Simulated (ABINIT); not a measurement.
Here is an ABINIT 10.8.3 (patched build) calculation.

Contents of run.abi:

```
pp_dirpath "./"
pseudos "Ge.GGA_PBE-JTH.xml, Pd.GGA_PBE-JTH.xml"

acell 5.9935876577 5.9935876577 5.9935876577
rprim
     1.0000000000     0.0000000000     0.0000000000
     0.0000000000     1.0000000000     0.0000000000
     0.0000000000     0.0000000000     1.0000000000
ntypat 2
znucl 32 46
natom 2
typat 1 2
xcart
    -0.0336482470     0.0878457440     0.0076976431
     1.5822954163     1.6209612452     1.5814676104 Angstrom
chkprim 0
chksymtnons 0
tolsym 1.0e-6

ecut 598.650497 eV
pawecutdg 44.0
pawxcdev 0

kptopt 1
ngkpt 8 8 8
nshiftk 1
shiftk 0.0 0.0 0.0

ixc 11

nband 20
occopt 3
tsmear 0.05 eV

nstep 100
tolvrs 1.0e-9

iomode 3
prtwf 0
prtden 0
prteig 0
prtebands 0
```

Potentials or basis: JTH PAW PBE v2.0.

Run with:

```console
$ abinit run.abi > log 2>&1
```

Question: What does it give for the band gap on the k mesh?

Answer: None (metal or under the smearing width).

Question: Estimate the pressure.

Answer: 0.3 GPa.

Question: What does it give for the largest force?

Answer: 0.115 eV/Å.

Stress tensor (GPa, compression positive):
```
 0.25 -0.11 -0.02
-0.11  0.28  0.04
-0.02  0.04  0.24
```

The PBE single point behind this (2 atoms in its input) took 7.4 min (wall time) on one thread of Arm Neoverse V1. The host was shared with other jobs, which can slow a run.
